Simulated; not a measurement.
input.yaml

```yaml
crystal:
  lattice:
    - [5.4585159631, 0.0, 0.0]
    - [-2.7292579815, 4.7272134911, 0.0]
    - [0.0, 0.0, 3.1391359481]
  atoms:
    - { symbol: Hg, position: [1.0, 1.0, 0.0] }
    - { symbol: Hg, position: [0.3333333333, 0.6666666667, 0.5] }
    - { symbol: Hg, position: [0.6666666667, 0.3333333333, 0.5] }
hamiltonian:
  xc: pbesol
  pseudopotentials:
    kind: paw
    paw:
      Hg: "pseudopotentials/Hg.paw"
basis:
  ecutwfc: 420
  fft_grid_basis: typed
kpoints:
  mp_grid: { grid: [8, 8, 12], shift: [0, 0, 0] }
magnetization:
  spin_polarized: false
scf:
  occupations: { method: fermi_dirac, width: 0.1 }
  lower_state_search: "off"
output:
  stress: true
  write_density: true
  write_potential: true
  elf: true
  volumetric_format: npy
```

and its output:

```
Warning: the record states the generating functional pbe (its physics header spells it `PBE`), which answers neither for hamiltonian.xc's functional nor for the pbesol family's — results may be inconsistent (PPs are generated against a specific XC)
Engine: dft, aarch64-unknown-linux-gnu
Pseudopotentials: kind: paw
Pseudopotential: Hg, paw, valence charge 20, recommended cutoff 420 eV (normal) 
Functional definition: PBEsol
  exchange = pbesol_x
  correlation = pbesol_c
Crystal: 3 atoms, lattice volume = 81.001 Å³
Basis set: ecut = 420 eV, 1565 PW (Γ)
Bands: 36, of which v1, the nominal top of the filled ones, is band 30 counted from 1 (29 counted from 0)
Symmetry: 24 space group operations
Space group: P6/mmm (ITA 191), of the structure as read, at distance tolerance 4.3e-5 Å
k-points: 70 of 768
Non-local potential: Hg, projectors of the file, l = 0: 3, l = 1: 2, l = 2: 2, l = 3: 1
PAW form: soft (Blöchl's): semilocal exchange-correlation on the pseudo side does not see the compensation charge
PAW frozen core: Hg, regenerated for the run's functional, and the local potential with it (the file was generated under x = pbe(κ = 0.804, μ = 0.2195149727645171), c = pbe(β = 0.06672455060314922))
PAW one-centre angular grid: Hg, 590 points (default); XC on 64 Gauss nodes
Initial density: superposition of atomic densities (neutral atoms: chi_scale 0, normalization atom), corrected by the library's trained network
Initial wavefunctions: pseudopotential atomic-orbital guess
Functional: x = pbesol(κ = 0.804, μ = 0.12345679012345678), c = pbesol(β = 0.046)
SCF iter   1: F=—  HF=-41003.931947 eV  |F-HF|=—  |Δ(HF+E_count)|=         —  Δρ=2.91e-3  dr2=6.88e-3  ethr=1.77e-3  ⟨swp⟩=5.8  Hψ=9048  notcnv=0  defer=5
SCF iter   2: F=—  HF=-41003.931489 eV  |F-HF|=—  |Δ(HF+E_count)|=   4.58e-4  Δρ=1.29e-3  dr2=1.35e-3  ethr=1.15e-5  ⟨swp⟩=2.1  Hψ=4176  notcnv=0  defer=5
SCF iter   3: F=—  HF=-41003.931081 eV  |F-HF|=—  |Δ(HF+E_count)|=   4.08e-4  Δρ=3.73e-4  dr2=1.30e-4  ethr=2.24e-6  ⟨swp⟩=2.0  Hψ=3610  notcnv=0  defer=5
SCF iter   4: F=—  HF=-41003.931060 eV  |F-HF|=—  |Δ(HF+E_count)|=   2.09e-5  Δρ=8.73e-5  dr2=1.55e-5  ethr=2.17e-7  ⟨swp⟩=2.8  Hψ=3869  notcnv=0  defer=5
SCF iter   5: F=—  HF=-41003.931068 eV  |F-HF|=—  |Δ(HF+E_count)|=   8.46e-6  Δρ=4.00e-5  dr2=2.29e-6  ethr=2.59e-8  ⟨swp⟩=2.1  Hψ=3582  notcnv=0  defer=5
SCF iter   6: F=-41003.931067 eV  HF=-41003.931067 eV  |F-HF|=2.10e-8  |Δ(HF+E_count)|=   6.77e-7  Δρ=9.64e-6  dr2=9.36e-8  ethr=1.67e-10  ⟨swp⟩=8.9  Hψ=17215  notcnv=0
SCF 1 converged in 6 iterations: F = -41003.931067 eV  dr2 = 9.36e-8
SCF converged after 6 iterations
Free energy (F): -41003.931067 eV
Harris-Foulkes:  -41003.931067 eV  (|F-HF|=2.10e-8)
Internal energy: -41003.913046 eV  (E = F + TS)
E sigma→0 (E₀):  -41003.922057 eV
Entropy (-TS):   -0.018021 eV (-6.007 meV/atom)
Fermi energy:    12.083076 eV
--- Per-component energies (eV) ---
  E_band       = -1300.991576
  E_kinetic    = 1812.558082
  E_local      = -8143.924942  (includes V_loc(G=0)·N_el)
  E_nonlocal   = 229.555289
  E_hartree    = 3461.011033
  E_xc         = -655.662558
  E_vxc        = -783.347410  (∫ρ·V_xc dr)
  E_paw        = -29404.659470  (= ΣΔE_a)
  E_vpaw       = -1337.836498  (= ΣTr[D̂ρ^β])
  E_aug_tail   = 0.002697  (compensation charges beyond the density's cutoff)
  E_ewald      = -8303.779130
  E_core_change = 0.985954  (= ΣΔE_core)
  E_smearing   = -0.018021  (= −TS)
  E_closure    = 0.000000  (closes the sum)
  Σ components = -41003.931067   (vs F -41003.931067, Δ=0.00e0)
--- Stress (GPa, compression-positive) ---
       -2.643227       0.000000      -0.000000
        0.000000      -2.643227       0.000000
       -0.000000       0.000000      -2.326007
  P = ⅓ Tr σ = -2.5375 GPa (-25.375 kbar)
--- Band table (eV; the first three rows and the last of 70) ---
  k-point 0: bands = ["-102.4117", "-102.4109", "-102.2539", "-50.8062", "-50.8062", "-50.7890", "-50.7890", "-50.7881", "-50.7855", "-50.6399", "-50.6399", "-50.6349", "4.0659", "4.6992", "5.0766", "5.2776", "5.5293", "5.5293", "5.6892", "5.6892", "5.8050", "5.8050", "5.9906", "5.9906", "6.0833", "6.0833", "6.5053", "6.5053", "10.6848", "11.0144", "13.8638", "13.8638", "13.9263", "13.9263", "20.7028", "25.3736"]
  k-point 1: bands = ["-102.4117", "-102.4108", "-102.2539", "-50.8061", "-50.8061", "-50.7899", "-50.7888", "-50.7888", "-50.7872", "-50.6398", "-50.6398", "-50.6366", "4.1897", "4.7865", "5.1827", "5.3491", "5.5279", "5.5279", "5.6540", "5.6540", "5.7135", "5.7135", "6.0502", "6.0502", "6.0681", "6.0681", "6.4779", "6.4779", "10.7346", "11.0844", "13.9890", "13.9890", "14.0765", "14.0765", "19.6278", "25.6858"]
  k-point 2: bands = ["-102.4116", "-102.4107", "-102.2538", "-50.8057", "-50.8057", "-50.7947", "-50.7920", "-50.7885", "-50.7885", "-50.6415", "-50.6394", "-50.6394", "4.5139", "5.0497", "5.4662", "5.4662", "5.4796", "5.5561", "5.5561", "5.5748", "5.6079", "5.6079", "6.0176", "6.0176", "6.1309", "6.1309", "6.4204", "6.4204", "10.8934", "11.3085", "14.3435", "14.3435", "14.5078", "14.5078", "17.6842", "23.9843"]
  k-point 69: bands = ["-102.4108", "-102.4106", "-102.2533", "-50.8133", "-50.8128", "-50.8056", "-50.7971", "-50.7942", "-50.7857", "-50.6612", "-50.6380", "-50.6380", "4.8864", "5.1946", "5.2124", "5.3211", "5.3988", "5.4159", "5.4922", "5.6779", "5.7880", "5.9840", "6.0957", "6.4306", "6.6157", "6.6390", "6.6515", "10.8656", "11.0119", "11.4145", "12.2025", "12.3685", "13.2134", "17.9853", "18.9618", "19.7217"]
```

Timing: the PBEsol equation of state behind this (3 atoms in its input) needed 4.8 s (wall time) on 2 threads of Arm Neoverse V2. The host was shared, so the time is rough. The program was a development build.
